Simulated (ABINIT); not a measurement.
CrN, 2 atoms in the cell. The structure is cubic, space group F-43m (No. 216). Conventional cell: a = 4.753 Å, b = 4.753 Å, c = 4.753 Å, α = 90.00°, β = 90.00°, γ = 90.00°. Cr (site symmetry -43m) is surrounded by 4 N at 2.06 Å. N (site symmetry -43m) is surrounded by 4 Cr at 2.06 Å. The cell comes from a database or a generator and needn't be the stable form of this composition.

```yaml
Program: ABINIT 10.8.3 (patched build)
Task: relaxation of cell and atoms
Functional: LDA
Potentials_or_basis: JTH PAW LDA v2.0
Cutoff: 707 eV
k_mesh: 8 × 8 × 8
Occupations: fermi-dirac, width 0.05 eV
Spin: collinear spin, ferromagnetic start
Starting_moments: "[3.0, 0.0] μB"
Hubbard_terms: Cr d U = 8 eV
Double_counting_usepawu: 4
Cell_freedom_optcell: 2
Optimiser_ionmov: 2
Cutoff_smearing_ecutsm_Ha: 0.5
Force_stop_Ha/bohr: 2e-05
Fine-grid_cutoff: 1306.15 eV
```

Potentials or basis: JTH PAW LDA v2.0.

Launch:

```bash
$ abinit run.abi > log 2>&1
```

Hardware: 1 thread of Arm Neoverse V1 (shared host).

Problem. How long does it take, and how much memory?

Solution. Wall time 5.1 min on 1 thread of Arm Neoverse V1, with other jobs on the host, peak memory 0.14 GiB. Counts: scf iterations 109, mpi ranks 1, k points 29, bands 15, plane waves 1456, ion steps 6.
